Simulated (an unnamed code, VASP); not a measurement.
## Two plane-wave programs on Cu2O

Contents of INCAR:

```
PREC = Accurate
ENCUT = 520
EDIFF = 1E-7
ISMEAR = 0
SIGMA = 0.1
LREAL = False
LASPH = True
NELM = 150
ALGO = Normal
ISIF = 2
LWAVE = False
LCHARG = False
ISPIN = 2
MAGMOM = 1 1 1 1 0 0
LORBIT = 11
LMAXMIX = 4
GGA = PE
NBANDS = 41
```

File KPOINTS:

```
Automatic mesh
0
Gamma
  6 6 4
```

File POSCAR:

```
Cu2O
1.0
    3.6538693590      0.0000000000      0.0000000000
    0.0000000000      3.6538693590      0.0000000000
    0.0000000000      0.0000000000      5.5750797258
Cu O
4 2
Direct
    0.0000000000      0.0000000000      0.0000000000
    0.5000000000      0.5000000000      0.0000000000
    0.0000000000      0.5000000000      0.2700000000
    0.5000000000      0.0000000000      0.7300000000
    0.0000000000      0.5000000000      0.7000000000
    0.5000000000      0.0000000000      0.3000000000
```

Input for the unnamed code:

```yaml
crystal:
  lattice:
    - [3.653869359, 0.0, 0.0]
    - [0.0, 3.653869359, 0.0]
    - [0.0, 0.0, 5.5750797258]
  atoms:
    - { symbol: Cu, position: [0.0, 0.0, 0.0], spin: 1.0 }
    - { symbol: Cu, position: [0.5, 0.5, 0.0], spin: 1.0 }
    - { symbol: Cu, position: [0.0, 0.5, 0.27], spin: 1.0 }
    - { symbol: Cu, position: [0.5, 0.0, 0.73], spin: 1.0 }
    - { symbol: O, position: [0.0, 0.5, 0.7] }
    - { symbol: O, position: [0.5, 0.0, 0.3] }
basis:
  ecutwfc: 420
kpoints:
  mp_grid: { grid: [6, 6, 4] }
hamiltonian:
  xc: pbe
scf:
  occupations: { method: gaussian, width: 0.1 }
  lower_state_search: "off"
output:
  forces: true
  stress: true
  eigenvalues: true
  populations: true
magnetization:
  spin_polarized: true
```

Alike in both runs: task single point; functional PBE; k mesh 6 × 6 × 4; occupations gaussian, width 0.1 eV; collinear spin.

|  | VASP | unnamed code |
| --- | --- | --- |
| version | VASP 6.6.1 | unnamed code |
| potentials or method | VASP PAW PBE potentials, release 64 (Cu, O) | scalar-relativistic, plane waves, PAW |
| plane-wave cutoff (eV) | 520 | 420 |
| valence electrons in the cell | 56 | 88 |

|  | VASP | unnamed code | unnamed code less VASP |
| --- | --- | --- | --- |
| gap on the k mesh at the Fermi level (eV) | none | none | - |
| pressure (GPa) | -6.5 | -6.6 | -0.11 |
| largest component of the traceless stress (GPa) | 0.64 | 0.71 | +0.078 |
| rms of the force components (eV/Å) | 0.865 | 0.851 | -0.0143 |
| net moment per atom (μB) | 0.00 | 0.00 | 0.000 |

Atom by atom the forces differ by 0.017 eV/Å (rms over components). A gap of «none» marks a metal or a gap that the smearing closes. The two sets of potentials don't hold the same shells in valence. The unnamed code warned: «seeded_moment_not_kept».

Caveats: semilocal functionals often make such compounds metallic where correlation or magnetic order opens a gap, which also shifts bond lengths; forces of over 1 eV/Å show positions far from the minimum, so gaps and moduli don't describe the material at rest. With open d or f shells a metallic result of PBE can be an artefact of self-interaction; +U or a hybrid may open a gap.

Run times:

|  | unnamed code | VASP |
| --- | --- | --- |
| wall time | 67 s | not given |
| run on | 1 thread | 1 core |
| processor | not recorded | Intel Xeon Platinum 8559C (Emerald Rapids) |
| launch command | `dft run input.yaml --threads 1 --pin off --max-ram 2560MiB --backend cpu --events-out ev --progress --plain --runs-dir out` | `mpirun -np 1 vasp_std > vasp.out` |

Each run was timed once on a shared host, so it is rough. A run may also have computed things that aren't shown. The unnamed code was a development build. These times show the scale of the cost.
